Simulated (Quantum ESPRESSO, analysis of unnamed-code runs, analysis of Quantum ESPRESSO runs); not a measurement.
# Cu-H pair in ZnO: local vibrational mode, PBE (Quantum ESPRESSO)

How near does this set-up come to the measured local vibrational mode? Subject: Cu-H pair in ZnO. Set-up: PBE, JTH 2.0 PBE, 32-site cell, PBE lattice, k: the single point 1/4 1/4 1/4. The model is a cell of 32 host atoms with Cu put on another atom's site and H put in between. The frequencies come from force constants among the defect atom and its neighbours, with the masses of the isotopes named. Other potentials or another program check that the number doesn't hang on one set of files.

**The experiment.** O-H stretch, 1H: 3191.8 cm⁻¹, by IR absorption (quoted in “Hydrogen-related defects in hydrothermally grown ZnO studied by Fourier Transform Infrared Spectroscopy”, 2010, Halvard Haug, quoting earlier work (1978)). O-D stretch, 2H: 2379 cm⁻¹, by IR absorption (quoted in “Hydrogen-related defects in hydrothermally grown ZnO studied by Fourier Transform Infrared Spectroscopy”, 2010, Halvard Haug, quoting earlier work (1978)). The calculation is set beside it at the end.

Program: Quantum ESPRESSO 7.5. Level of theory: Quantum ESPRESSO plane-wave DFT, PBE, JTH 2.0 PBE potentials; relaxation of all atoms of a defect supercell. Results are calculated unless marked as measured.

**1. The starting structure**

The cell holds 33 atoms: 15 Zn, 16 O, 1 Cu and 1 H. Its edges and angles: a = 6.523 Å, b = 6.523 Å, c = 10.511 Å, α = 90.0°, β = 90.0°, γ = 120.0°. It derives from ZnO (space group P6_3mc). Nearest the centre at fractional (0.281, 0.562, 0.481): H33 at 0.61 Å, Cu14 at 1.08 Å, O4 at 1.62 Å, O15 at 2.27 Å, O28 at 2.29 Å, O12 at 2.29 Å, Zn6 at 2.76 Å, Zn22 at 2.76 Å.

The host's primitive cell comes from a first run (Quantum ESPRESSO plane-wave DFT, PBE, JTH 2.0 PBE potentials; relaxation of cell and atoms of a defect-free cell): vectors of 3.261, 3.261 and 5.255 Å. That is 12.10 Å³ an atom, 1.7 % over the diffraction cell's volume. The supercell is built on it.

**2. Relaxation, charge 0**

Every later number rests on the structure around the defect, so the atoms are relaxed at the host's lattice first.

pw.in reads:

```
&CONTROL
  calculation = 'relax'
  prefix = 'pwscf'
  outdir = './tmp'
  pseudo_dir = './pseudo'
  tprnfor = .true.
  disk_io = 'low'
  nstep = 70
  forc_conv_thr = 0.00039
  etot_conv_thr = 0.0001
/
&SYSTEM
  ibrav = 0
  nat = 33
  ntyp = 4
  ecutwfc = 40
  ecutrho = 240
  nbnd = 152
  occupations = 'smearing'
  smearing = 'fd'
  degauss = 0.00073499
  nosym = .true.
/
&ELECTRONS
  conv_thr = 3d-08
  electron_maxstep = 100
  mixing_beta = 0.5
/
&IONS
  ion_dynamics = 'bfgs'
/
ATOMIC_SPECIES
Zn    65.3800 Zn.GGA_PBE-JTH.UPF
O     15.9990 O.GGA_PBE-JTH.UPF
Cu    63.5460 Cu.GGA_PBE-JTH.UPF
H      1.0080 H.GGA_PBE-JTH.UPF
CELL_PARAMETERS angstrom
   6.5226876778    0.0000000000    0.0000000000
  -3.2613438389    5.6488132843    0.0000000000
   0.0000000000    0.0000000000   10.5106435343
ATOMIC_POSITIONS crystal
Zn     0.1663917435    0.3326001081    0.2480094615
Zn     0.3322094881    0.1633879674    0.0005131769
O      0.3298582035    0.1652274366    0.1893212650
O      0.1446741484    0.2907397242    0.4302403317
Zn     0.1694826116    0.3342879468    0.7509887678
Zn     0.3335446164    0.1694900177    0.5007439068
O      0.3348376326    0.1683341622    0.6880086406
O      0.1643285379    0.3303503685    0.9387547109
Zn     0.1697792961    0.8351693832    0.2489801009
Zn     0.3320514774    0.6664849298    0.0016208762
O      0.3324306684    0.6691149738    0.1900187237
O      0.1637022697    0.8332135500    0.4402412220
Zn     0.1701518829    0.8348199564    0.7495750739
Cu     0.3697839312    0.7440200345    0.5143557220
O      0.3299683074    0.6648695227    0.6902222536
O      0.1671530379    0.8324198237    0.9413775762
Zn     0.6648066880    0.3317415656    0.2483040105
Zn     0.8300915715    0.1644014674   -0.0007821121
O      0.8317231040    0.1678116620    0.1884485395
O      0.6663488110    0.3343396867    0.4378830704
Zn     0.6644022533    0.3299638802    0.7494096235
Zn     0.8351828034    0.1678492802    0.5014848497
O      0.8305485855    0.1649138340    0.6907884461
O      0.6680486874    0.3338420513    0.9378865995
Zn     0.6701405466    0.8345204831    0.2497334390
Zn     0.8340916220    0.6683731905   -0.0017959999
O      0.8324707060    0.6650843941    0.1913364942
O      0.6675399036    0.8367350009    0.4395133791
Zn     0.6654108428    0.8347076786    0.7511434760
Zn     0.8362279700    0.6686060539    0.5009224886
O      0.8337208225    0.6690572631    0.6883238124
O      0.6699155359    0.8338567056    0.9393105809
H      0.2319339555    0.4593930740    0.4633140576
K_POINTS crystal
1
0.25 0.25 0.25 1.0
```

On the command line:

```bash
$ OMP_NUM_THREADS=1 mpirun -n 4 pw.x -in pw.in > pw.out
```

The log of the run:

```text
This program is part of the open-source Quantum ESPRESSO suite
     for quantum simulation of materials; please cite
         "P. Giannozzi et al., J. Phys.:Condens. Matter 21 395502 (2009);
         "P. Giannozzi et al., J. Phys.:Condens. Matter 29 465901 (2017);
         "P. Giannozzi et al., J. Chem. Phys. 152 154105 (2020);
          URL
     in publications or presentations arising from this work. More details at

     file Zn.GGA_PBE-JTH.UPF: wavefunction(s)  0S 0P 0P 3D 0D renormalized
     file O.GGA_PBE-JTH.UPF: wavefunction(s)  0S 2P 0P renormalized
     file Cu.GGA_PBE-JTH.UPF: wavefunction(s)  3S 3P 0P 3D 0D renormalized
     file H.GGA_PBE-JTH.UPF: wavefunction(s)  1S 0S 0P renormalized

     Subspace diagonalization in iterative solution of the eigenvalue problem:
     one sub-group per band group will be used
     scalapack distributed-memory algorithm (size of sub-group:  2*  2 procs)

     --------------------
     sticks:   dense  smooth     PW     G-vecs:    dense   smooth      PW
     Min         631     415    112                41025    22287    3146
     Max         632     416    113                41028    22296    3151
     Sum        2527    1663    451               164107    89173   12599

     Using Slab Decomposition

     bravais-lattice index     =            0
     lattice parameter (alat)  =      12.3261  a.u.
     unit-cell volume          =    2613.4230 (a.u.)^3
     number of atoms/cell      =           33
     number of atomic types    =            4
     number of electrons       =       296.00
     number of Kohn-Sham states=          152
     kinetic-energy cutoff     =      40.0000  Ry
     charge density cutoff     =     240.0000  Ry
     scf convergence threshold =      3.0E-08
     mixing beta               =       0.5000
     number of iterations used =            8  plain     mixing
     energy convergence thresh.=      1.0E-04
     force convergence thresh. =      3.9E-04
     Exchange-correlation= SLA PW PBX PBC
                           (   1   4   3   4   0   0   0)
     nstep                     =           70

     celldm(1)=  12.326093  celldm(2)=   0.000000  celldm(3)=   0.000000
     celldm(4)=   0.000000  celldm(5)=   0.000000  celldm(6)=   0.000000

     crystal axes: (cart. coord. in units of alat)
               a(1) = (   1.000000   0.000000   0.000000 )
               a(2) = (  -0.500000   0.866025   0.000000 )
               a(3) = (   0.000000   0.000000   1.611398 )

     reciprocal axes: (cart. coord. in units 2 pi/alat)
               b(1) = (  1.000000  0.577350 -0.000000 )
               b(2) = (  0.000000  1.154701  0.000000 )
               b(3) = (  0.000000 -0.000000  0.620579 )

     PseudoPot. # 1 for Zn read from file:
     Zn.GGA_PBE-JTH.UPF
     Pseudo is Projector augmented-wave + core cor, Zval = 12.0
     Generated using ATOMPAW code
     Shape of augmentation charge: SINC**2
     Using radial grid of 1049 points,  6 beta functions with:
                l(1) =   0
                l(2) =   0
                l(3) =   1
                l(4) =   1
                l(5) =   2
                l(6) =   2
     Q(r) pseudized with 0 coefficients

     PseudoPot. # 2 for O  read from file:
     O.GGA_PBE-JTH.UPF
     Pseudo is Projector augmented-wave + core cor, Zval =  6.0
     Generated using ATOMPAW code
     Shape of augmentation charge: SINC**2
     Using radial grid of  943 points,  4 beta functions with:
                l(1) =   0
                l(2) =   0
                l(3) =   1
                l(4) =   1
     Q(r) pseudized with 0 coefficients

     PseudoPot. # 3 for Cu read from file:
     Cu.GGA_PBE-JTH.UPF
     Pseudo is Projector augmented-wave + core cor, Zval = 19.0
     Generated using ATOMPAW code
     Shape of augmentation charge: SINC**2
     Using radial grid of 1047 points,  6 beta functions with:
                l(1) =   0
                l(2) =   0
                l(3) =   1
                l(4) =   1
                l(5) =   2
                l(6) =   2
     Q(r) pseudized with 0 coefficients

     PseudoPot. # 4 for H  read from file:
     H.GGA_PBE-JTH.UPF
     Pseudo is Projector augmented-wave + core cor, Zval =  1.0
     Generated using ATOMPAW code
     Shape of augmentation charge: SINC**2
     Using radial grid of  777 points,  3 beta functions with:
                l(1) =   0
                l(2) =   0
                l(3) =   1
     Q(r) pseudized with 0 coefficients

     atomic species   valence    mass     pseudopotential
     Zn               12.00    65.38000     Zn( 1.00)
     O                 6.00    15.99900     O ( 1.00)
     Cu               19.00    63.54600     Cu( 1.00)
     H                 1.00     1.00800     H ( 1.00)

     No symmetry found

   Cartesian axes

     site n.     atom                  positions (alat units)
         1        Zn     tau(   1) = (   0.0000917   0.2880401   0.3996419  )
         2        Zn     tau(   2) = (   0.2505155   0.1414981   0.0008269  )
         3        O      tau(   3) = (   0.2472445   0.1430912   0.3050718  )
         4        O      tau(   4) = (  -0.0006957   0.2517880   0.6932883  )
         5        Zn     tau(   5) = (   0.0023386   0.2895019   1.2101415  )
         6        Zn     tau(   6) = (   0.2487996   0.1467827   0.8068975  )
         7        O      tau(   7) = (   0.2506706   0.1457817   1.1086555  )
         8        O      tau(   8) = (  -0.0008466   0.2860918   1.5127071  )
         9        Zn     tau(   9) = (  -0.2478054   0.7232779   0.4012059  )
        10        Zn     tau(  10) = (  -0.0011910   0.5771929   0.0026119  )
        11        O      tau(  11) = (  -0.0021268   0.5794706   0.3061957  )
        12        O      tau(  12) = (  -0.2529045   0.7215841   0.7094037  )
        13        Zn     tau(  13) = (  -0.2472581   0.7229753   1.2078635  )
        14        Cu     tau(  14) = (  -0.0022261   0.6443403   0.8288316  )
        15        O      tau(  15) = (  -0.0024665   0.5757939   1.1122225  )
        16        O      tau(  16) = (  -0.2490569   0.7208967   1.5169336  )
        17        Zn     tau(  17) = (   0.4989359   0.2872966   0.4001165  )
        18        Zn     tau(  18) = (   0.7478908   0.1423758  -0.0012603  )
        19        O      tau(  19) = (   0.7478173   0.1453292   0.3036655  )
        20        O      tau(  20) = (   0.4991790   0.2895467   0.7056037  )
        21        Zn     tau(  21) = (   0.4994203   0.2857571   1.2075969  )
        22        Zn     tau(  22) = (   0.7512582   0.1453617   0.8080915  )
[...]
atom    8 type  2   force =    -0.00022310    0.00018701   -0.00002395
     atom    9 type  1   force =    -0.00011976    0.00004504    0.00006469
     atom   10 type  1   force =     0.00009543    0.00012517   -0.00022516
     atom   11 type  2   force =     0.00003850    0.00000508   -0.00000974
     atom   12 type  2   force =     0.00002291   -0.00003850   -0.00031085
     atom   13 type  1   force =     0.00002273   -0.00010949   -0.00009616
     atom   14 type  3   force =     0.00011473   -0.00003657   -0.00007310
     atom   15 type  2   force =    -0.00001233   -0.00039340    0.00027317
     atom   16 type  2   force =    -0.00009099    0.00000200    0.00000982
[...]
Total force =     0.001381     Total SCF correction =     0.000045
     Energy error            =      4.2E-06 Ry
     Gradient error          =      4.3E-04 Ry/Bohr

     number of scf cycles    =  42
     number of bfgs steps    =  41

     energy             old  =   -4813.2809888161 Ry
     energy             new  =   -4813.2809930418 Ry

     CASE: energy            _new < energy            _old

     new trust radius        =       0.0035144085 bohr
     new conv_thr            =       0.0000000003 Ry

ATOMIC_POSITIONS (crystal)
Zn               0.1587874261        0.3250992473        0.2350476589
Zn               0.3331750068        0.1620050472       -0.0000789177
O                0.3305229063        0.1595591941        0.1894322748
O                0.1565108577        0.3054839653        0.4301490498
Zn               0.1609273911        0.3328988556        0.7509564792
Zn               0.3393171825        0.1488701853        0.4999966710
O                0.3279434386        0.1695260797        0.6889474076
O                0.1638885886        0.3277084114        0.9415388378
Zn               0.1625224946        0.8266672529        0.2527926837
Zn               0.3294199673        0.6632375351       -0.0041346345
O                0.3265611307        0.6599668658        0.1865705112
O                0.1692093491        0.8245335534        0.4398217854
Zn               0.1522932422        0.8393200585        0.7522425545
Cu               0.4319992354        0.7651924026        0.5374466602
O                0.3161330001        0.6670406948        0.7064862606
O                0.1617858053        0.8315322353        0.9414054834
[...]
NEW-OLD atomic charge density approx. for the potential

     Self-consistent Calculation

     iteration #  1     ecut=    40.00 Ry     beta= 0.50
     Davidson diagonalization with overlap
     ethr =  1.00E-06,  avg # of iterations =  2.0

     Threshold (ethr) on eigenvalues was too large:
     Diagonalizing with lowered threshold

     Davidson diagonalization with overlap
     ethr =  1.40E-09,  avg # of iterations =  9.0

     total energy              =   -4813.28099706 Ry
     estimated scf accuracy    <       0.00000321 Ry

     iteration #  2     ecut=    40.00 Ry     beta= 0.50
     Davidson diagonalization with overlap
     ethr =  1.09E-09,  avg # of iterations =  2.0

     total energy              =   -4813.28099691 Ry
     estimated scf accuracy    <       0.00000044 Ry

     iteration #  3     ecut=    40.00 Ry     beta= 0.50
     Davidson diagonalization with overlap
     ethr =  1.48E-10,  avg # of iterations =  6.0

     total energy              =   -4813.28099720 Ry
     estimated scf accuracy    <       0.00000012 Ry

     iteration #  4     ecut=    40.00 Ry     beta= 0.50
     Davidson diagonalization with overlap
     ethr =  4.13E-11,  avg # of iterations =  3.0

     total energy              =   -4813.28099727 Ry
     estimated scf accuracy    <       0.00000003 Ry

     iteration #  5     ecut=    40.00 Ry     beta= 0.50
     Davidson diagonalization with overlap
     ethr =  1.01E-11,  avg # of iterations =  6.0

     total energy              =   -4813.28099728 Ry
     estimated scf accuracy    <       0.00000002 Ry

     iteration #  6     ecut=    40.00 Ry     beta= 0.50
     Davidson diagonalization with overlap
     ethr =  6.44E-12,  avg # of iterations =  7.0

     total energy              =   -4813.28099729 Ry
     estimated scf accuracy    <          8.3E-09 Ry

     iteration #  7     ecut=    40.00 Ry     beta= 0.50
     Davidson diagonalization with overlap
     ethr =  2.82E-12,  avg # of iterations =  6.0

     total energy              =   -4813.28099729 Ry
     estimated scf accuracy    <          1.3E-09 Ry

     iteration #  8     ecut=    40.00 Ry     beta= 0.50
     Davidson diagonalization with overlap
     ethr =  4.44E-13,  avg # of iterations =  3.0

     End of self-consistent calculation

          k = 0.2500 0.4330 0.1551 ( 11165 PWs)   bands (ev):

[...]
3.9074   3.9356   3.9605   3.9812   4.0133   4.0445   4.0997   4.1260
     4.3309   4.3673   4.3991   4.4398   4.5224   4.5647   4.6552   4.7630
     4.9126   4.9768   5.1662   5.2135   5.2326   5.3005   5.3284   5.5404
     5.6527   5.7632   5.7994   5.9748   6.0171   6.0594   6.1410   6.2028
     6.2230   6.2467   6.3314   6.3757   6.4093   6.4505   6.5713   6.6722
     6.6956   6.7644   6.8665   6.9262   6.9977   7.0120   7.1408   7.1768
     7.1888   7.2775   7.3152   7.3368   7.4144   7.5875   7.6536   7.9241
     8.1684   8.4116   8.9543   9.2065  11.1086  12.0486  12.4084  12.5092

     the Fermi energy is    10.8190 ev

!    total energy              =   -4813.28099729 Ry
     total all-electron energy =     -4813.280997 Ry
     estimated scf accuracy    <          2.4E-10 Ry
     smearing contrib. (-TS)   =      -0.00000000 Ry
     internal energy E=F+TS    =   -4813.28099729 Ry

     The total energy is F=E-TS. E is the sum of the following terms:
     one-electron contribution =   -1536.11378178 Ry
     hartree contribution      =     752.58645468 Ry
     xc contribution           =    -383.74726443 Ry
     ewald contribution        =   -1833.01866782 Ry
     one-center paw contrib.   =   -1812.98773795 Ry

     convergence has been achieved in   8 iterations

     Forces acting on atoms (cartesian axes, Ry/au):

[...]
atom   26 type  1   force =    -0.00011591    0.00008344   -0.00001040
     atom   27 type  2   force =     0.00008034   -0.00008753    0.00014897
     atom   28 type  2   force =    -0.00011652   -0.00014835   -0.00018779
     atom   29 type  1   force =     0.00003952    0.00007545   -0.00001055
     atom   30 type  1   force =     0.00007743    0.00000779   -0.00013715
     atom   31 type  2   force =     0.00003901    0.00004529    0.00001598
     atom   32 type  2   force =     0.00002646    0.00001435   -0.00012479
     atom   33 type  4   force =     0.00011339   -0.00009561    0.00011133

     Total force =     0.001161     Total SCF correction =     0.000048
     Energy error            =      4.3E-06 Ry
     Gradient error          =      3.6E-04 Ry/Bohr

     bfgs converged in  43 scf cycles and  42 bfgs steps
     (criteria: energy <  1.0E-04 Ry, force <  3.9E-04 Ry/Bohr)

     End of BFGS Geometry Optimization

     Final energy             =   -4813.2809972922 Ry

     File ./tmp/pwscf.bfgs deleted, as requested
Begin final coordinates

ATOMIC_POSITIONS (crystal)
[...]
Zn               0.8308232516        0.6620899148        0.0004458839
O                0.8308989713        0.6639462349        0.1890108403
O                0.6948666302        0.8486327064        0.4283159954
Zn               0.6602850710        0.8352625828        0.7520099118
Zn               0.8421314725        0.6700405028        0.4990964724
O                0.8246942139        0.6682899599        0.6897452110
O                0.6644270110        0.8302105785        0.9411474497
H                0.2484414735        0.4765648541        0.4543101525
End final coordinates

=------------------------------------------------------------------------------=
   JOB DONE.
=------------------------------------------------------------------------------=
```

Wall time 35 min (4 MPI ranks of Arm Neoverse V1, shared host); peak memory 1.1 GiB; 2.3 h of CPU time.

(Continued in part 2 of 2.)

[Logs are printed without paths, hosts, clocks, repeated set-up lines and the standing remarks that a program may print on its own settings, such as how far it seeks lower states.]

[Hosts, paths, dates, database ids (printed as entryN), source tags and the programs' standing remarks are cut or masked in the printed files.]

[For some hosts the program warned that the k-mesh of the response run may be too coarse for force constants and the static dielectric constant; such warnings are not shown here.]
